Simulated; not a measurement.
# Kick test of a cell of LaO

The structure comes from a generated guess, relaxed at this level; another structure or a mixture of phases may lie lower.

Theory: DFT PBE, scalar-relativistic, plane waves, PAW. Plane waves to 420 eV, a k mesh through Γ of 18×18×18 on the computed 2-atom cell and Gaussian smearing (0.10 eV); no spin polarisation.

The cell below (2 atoms, space group Pm-3m (No. 221)) is relaxed within its symmetry.

```yaml
crystal:
  lattice:
    - [3.15898, 0.00000, 0.00000]
    - [0.00000, 3.15898, 0.00000]
    - [0.00000, 0.00000, 3.15898]
  atoms:
    - { symbol: La, position: [0.00000, 0.00000, 0.00000] }
    - { symbol: O, position: [0.50000, 0.50000, 0.50000] }
```

For the test a repeat of it with 8 atoms (edges 3.16, 6.32, 6.32 Å) was strained at random (σ = 1.5 % a component), the atoms were moved at random (σ = 0.05 Å), and all was relaxed again on a coarse 8×4×4 mesh (in the run’s order of axes) with 0.20 eV smearing, with no symmetry imposed.

An odd number of electrons in the primitive cell allows no gap without spin; a larger cell or a magnetic state could open one.

**Question.** Is the structure stable against such a distortion?

**Answer.** It returns, within 1 meV/atom of the unmoved cell on that mesh and with the same symmetry when read at 0.1 Å (C2/m at 0.01 Å, so small strains and shifts remain). No instability shows in this cell; modes of other wave vectors, which need another repeat, aren't tested.

Wall-clock times, where recorded: PBE single point (8 atoms), 12 s; PBE cell relaxation (2 runs, 2 to 8 atoms), 27 s to 5.1 min each. They ran on one thread of Arm Neoverse V1. Launch command: `dft run input.yaml --threads 1 --pin off --max-ram 2048MiB --backend cpu --events-out ev --progress --plain --runs-dir out`. The times give a sense of scale, and aren't a controlled comparison. The hosts were shared, so the times are rough. The program was a development build.
